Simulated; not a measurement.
The calculation used DFT PBE, scalar-relativistic, plane waves, PAW. All cells share a 420 eV cutoff and Γ-centred k meshes spaced at most about 0.3 Å⁻¹ (about 0.25 or finer for metals, 2π included). No spin polarisation.

Each guess is relaxed in cell and atoms at zero pressure, on a coarse mesh first where it starts far from rest and then on a converged one. The steps can't lower the symmetry of the start, but it can rise. Energies are static (0 K, no zero-point motion).

Two unrelaxed guesses for Zn₃F:

Guess 1.

```cif
data_structure
_symmetry_space_group_name_H-M 'Cmmm'
_symmetry_Int_Tables_number 65
_cell_length_a 3.2410
_cell_length_b 4.1111
_cell_length_c 8.7144
_cell_angle_alpha 90.000
_cell_angle_beta 90.000
_cell_angle_gamma 90.000
_cell_volume 116.11
loop_
_atom_site_label
_atom_site_type_symbol
_atom_site_symmetry_multiplicity
_atom_site_Wyckoff_symbol
_atom_site_fract_x
_atom_site_fract_y
_atom_site_fract_z
_atom_site_occupancy
Zn1 Zn 4 l 0.50000 0.00000 0.75190 1
Zn2 Zn 2 d 0.00000 0.00000 0.50000 1
F1 F 2 a 0.00000 0.00000 0.00000 1
```

Guess 2.

```cif
data_structure
_symmetry_space_group_name_H-M 'I4/mmm'
_symmetry_Int_Tables_number 139
_cell_length_a 3.8957
_cell_length_b 3.8957
_cell_length_c 7.8038
_cell_angle_alpha 90.000
_cell_angle_beta 90.000
_cell_angle_gamma 90.000
_cell_volume 118.43
loop_
_atom_site_label
_atom_site_type_symbol
_atom_site_symmetry_multiplicity
_atom_site_Wyckoff_symbol
_atom_site_fract_x
_atom_site_fract_y
_atom_site_fract_z
_atom_site_occupancy
Zn1 Zn 2 b 0.50000 0.50000 0.00000 1
Zn2 Zn 4 d 0.00000 0.50000 0.25000 1
F1 F 2 a 0.00000 0.00000 0.00000 1
```

Question: Which guess leads to the lower structure, and by how much?

Answer: Guess 1 ends lower, by 160 meV/atom. Guess 1: Cmmm at 14.5 Å³/atom → Cmmm at 14.4 Å³/atom; Guess 2: I4/mmm at 14.8 Å³/atom → I4/mmm at 14.9 Å³/atom. Counting Zn atoms around F (those within 1.25 times the shortest such distance or 1.15 times the sum of covalent radii; the shortest distance is added where it is long for a bond), the end of guess 1 has F 4 from 2.3 Å and the end of guess 2 has F 12 from 2.6 Å. End of guess 1. Conventional cell: a = 2.670 Å, b = 5.025 Å, c = 8.613 Å. Around Zn on a site of symmetry mm2 lie 2 F at 2.26 Å and 8 Zn at 2.67–2.85 Å; Zn on a site of symmetry mmm is surrounded by 10 Zn at 2.67–2.85 Å; around F lie 4 Zn at 2.26 Å. End of guess 2. Conventional cell: a = 3.744 Å, c = 8.483 Å. Around Zn on a site of symmetry 4/mmm lie 4 F at 2.65 Å and 8 Zn at 2.83 Å; Zn on a site of symmetry -4m2 is surrounded by 4 Zn at 2.65 Å, 4 F at 2.83 Å and 4 Zn at 2.83 Å; F has 4 Zn at 2.65 Å and 8 Zn at 2.83 Å (long contacts).

Ends held by symmetry can be saddle points. In Cmmm, I4/mmm an odd number of electrons in the primitive cell allows no gap without spin; a larger cell or a magnetic state could open one.
